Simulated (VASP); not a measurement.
Crystal: Pd (an interface model).

```
CELL_PARAMETERS angstrom
2.78495 0.00000 0.00000
-1.39248 2.41184 0.00000
0.00000 0.00000 25.08041
ATOMIC_POSITIONS crystal
Pd 0.00000 0.00000 0.00045
Pd 0.33333 0.66667 0.09169
Pd 0.66667 0.33333 0.18229
Pd 0.00000 0.00000 0.27301
Pd 0.33333 0.66667 0.36373
Pd 0.66667 0.33333 0.45455
Pd 0.00000 0.00000 0.54536
Pd 0.33333 0.66667 0.63608
Pd 0.66667 0.33333 0.72680
Pd 0.00000 0.00000 0.81740
Pd 0.33333 0.66667 0.90864
```

The cell was built by a generator and needn't be a form met in nature.

Program: VASP 6.6.1. Alike in all runs: task single point; potentials or basis VASP PAW PBE potentials, release 64 (Pd); no spin polarisation; cell as given; cutoff (eV) 520.

Problem. Order these runs on this cell by their pressure, lowest first.
A. level PBE+D3(BJ); k mesh 19 × 19 × 4; smearing methfessel-paxton 0.1 eV; mesh quality not flagged
B. level PBE; k mesh 6 × 6 × 1; smearing methfessel-paxton 0.1 eV; mesh quality coarse
C. level PBE; k mesh 19 × 19 × 4; smearing gaussian 0.6 eV; mesh quality not flagged

Solution. A (-7.1 GPa), B (-0.8 GPa), C (1.2 GPa).

Caveats: some runs use coarse meshes.

Wall times with 11 atoms in the input: PBE single point (2 runs), 34 s to 3.8 min each; PBE+D3(BJ) single point, 6.1 min. They ran on 8 MPI ranks of AMD EPYC 9R45 (Zen 5). Launch command: `mpirun -np 8 vasp_std > vasp.out`. Each time covers all that its run computed. The hosts were shared with other jobs.
